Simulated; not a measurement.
## ErBi: a bulk modulus from differences

It was reached by relaxing an invented guess, and it needn't be the stable form of this composition.

Theory: DFT PBE, scalar-relativistic, plane waves, PAW, and for the lanthanide a 4f-in-core norm-conserving potential. Settings of the last relaxation (4-atom cell): 770 eV, 12×12×6 k points, Gaussian smearing of 0.10 eV, no spin polarisation.

```cif
data_structure
_symmetry_space_group_name_H-M 'P6_3/mmc'
_symmetry_Int_Tables_number 194
_cell_length_a 4.4313
_cell_length_b 4.4313
_cell_length_c 7.4697
_cell_angle_alpha 90.000
_cell_angle_beta 90.000
_cell_angle_gamma 120.000
_cell_volume 127.03
loop_
_atom_site_label
_atom_site_type_symbol
_atom_site_symmetry_multiplicity
_atom_site_Wyckoff_symbol
_atom_site_fract_x
_atom_site_fract_y
_atom_site_fract_z
_atom_site_occupancy
Er1 Er 2 a 0.00000 0.00000 0.00000 1
Bi1 Bi 2 c 0.33333 0.66667 0.25000 1
```

The cell was set to several volumes, with shape and atoms relaxed at each where symmetry leaves them free. Pressure is positive in compression, and energies count from the lowest row. No row has a gap on its mesh.

```csv
row,V (Å³/atom),P (GPa),ΔE (meV/atom)
1,27.946,8.94,95.5
2,28.899,6.14,50.8
3,29.852,?,?
4,30.804,1.73,5.1
5,31.757,0.00,0.0
6,32.710,-1.48,4.6
7,33.662,-2.77,17.3
8,34.933,-4.19,45.2
```

Question: Find B = −V·ΔP/ΔV from rows 4 and 6 and from rows 1 and 2, and from the two its slope B′ and its value B0 at zero pressure.

Answer: Rows 4 and 6 give −(30.804 + 32.710)/2 × (-1.48 − (1.73))/(32.710 − 30.804) = 53.5 GPa at a mean pressure of 0.12 GPa. Rows 1 and 2 give −(27.946 + 28.899)/2 × (6.14 − (8.94))/(28.899 − 27.946) = 83.5 GPa at a mean pressure of 7.54 GPa. So B′ = (83.5 − 53.5)/(7.54 − (0.12)) = 4.04 and B0 = 53.5 − 4.04 × (0.12) = 53.0 GPa. A third-order Birch–Murnaghan fit to all the energies gives B0 = 53.7 GPa and B′ = 4.1.

Question: Estimate the pressure and energy of row 3.

Answer: From row 5, V0 = 31.757 × (1 + (0.00)/53.0) = 31.757 Å³/atom. Murnaghan's form P = (B0/B′)·[(V0/V)^B′ − 1] gives (53.0/4.04) × [(31.757/29.852)^4.04 − 1] = 3.72 GPa; the computed pressure is 3.77 GPa, so the estimate is off by -0.05 GPa. The work of compression from row 4, with the mean of the two pressures, gives ΔE = 5.1 + (3.72 + 1.73)/2 × (30.804 − 29.852)/160.2 × 1000 = 21.3 meV/atom (1 eV/Å³ = 160.2 GPa); the computed value is 21.4 meV/atom.

Spin–orbit coupling, which can matter for Bi, is left out. All volumes keep the k mesh of the relaxed cell. Symmetry constrained the relaxation, so the result can be a saddle point. Another cell of ErBi relaxed alike, in Fm-3m, lies 32 meV/atom lower, so this cell isn't the stable form at this level.

The lanthanide is trivalent by construction, without f bands, f moments or other valences.

Wall times, where recorded: PBE cell relaxation (2 runs, 2 to 4 atoms), 78 s to 2.8 min each; PBE fixed-volume relaxation (7 runs, 4 atoms), 1.8 to 2.2 min each. They ran on one thread of Arm Neoverse V1. Launch command: `dft run input.yaml --threads 1 --pin off --max-ram 2560MiB --backend cpu --events-out ev --progress --plain --runs-dir out`. The times give a sense of scale, and aren't a controlled comparison. The hosts were shared with other jobs. The program was a development build.
